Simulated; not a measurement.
The calculation used DFT PBE, scalar-relativistic, plane waves, PAW. Settings: cutoff 420 eV, Γ-centred meshes spaced at most about 0.3 Å⁻¹, and about 0.25 Å⁻¹ or finer for metals (2π included), Gaussian smearing. No spin polarisation.

Temperature and zero-point effects are left out.

Question: Order these relaxed structures of MgH by energy, lowest first, with the energy over the lowest of them.
1.

```
CELL_PARAMETERS angstrom
1.43218 -6.55801 0.00000
1.43218 6.55801 0.00000
0.00000 0.00000 2.85290
ATOMIC_POSITIONS crystal
Mg 0.64638 0.35362 0.75000
Mg 0.35362 0.64638 0.25000
H 0.91114 0.08886 0.75000
H 0.08886 0.91114 0.25000
```

2.

```
CELL_PARAMETERS angstrom
6.90886 0.00000 0.00000
0.00000 3.11401 0.00000
0.00000 0.00000 4.79274
ATOMIC_POSITIONS crystal
Mg 0.10619 0.75000 0.23336
Mg 0.89381 0.25000 0.76664
Mg 0.39381 0.25000 0.73336
Mg 0.60619 0.75000 0.26664
H 0.85962 0.75000 0.49725
H 0.14038 0.25000 0.50275
H 0.64038 0.25000 0.99725
H 0.35962 0.75000 0.00275
```

3.

```
CELL_PARAMETERS angstrom
2.98152 0.00000 0.00000
0.00000 2.98152 0.00000
0.00000 0.00000 3.17288
ATOMIC_POSITIONS crystal
Mg 0.50000 0.50000 0.00000
H 0.00000 0.00000 0.00000
```

4.

```
CELL_PARAMETERS angstrom
2.98687 0.00000 0.00000
0.00000 2.98687 0.00000
0.00000 0.00000 5.41024
ATOMIC_POSITIONS crystal
Mg 0.00000 0.50000 0.75728
Mg 0.50000 0.00000 0.24272
H 0.00000 0.50000 0.37620
H 0.50000 0.00000 0.62380
```

Answer: 2 (0 meV/atom), 4 (83 meV/atom), 1 (170 meV/atom), 3 (242 meV/atom). Forms: cell 2 Pnma; cell 4 P4/nmm; cell 1 Cmcm; cell 3 P4/mmm. Counting H atoms around Mg (those within 1.25 times the shortest such distance or 1.15 times the sum of covalent radii): cell 2 has Mg 4; cell 4 has Mg 5; cell 1 has Mg 4; cell 3 has Mg 4. All come from invented guesses. The lowest form computed isn't among them: it has the cooperite type, space group P4_2/mmc (No. 131), 12.7 Å³/atom and lies 7 meV/atom below the best shown.

No dispersion correction is applied, so the spacing and binding between layers, chains or molecules are poorly described (Cmcm), and this can change margins and order among such cells. With hydrogen, zero-point motion can shift such differences by 10 meV/atom or more. Cells relaxed within their symmetry can be saddle points. Some candidate types were left out of the draw beforehand, so a known form may be missing.
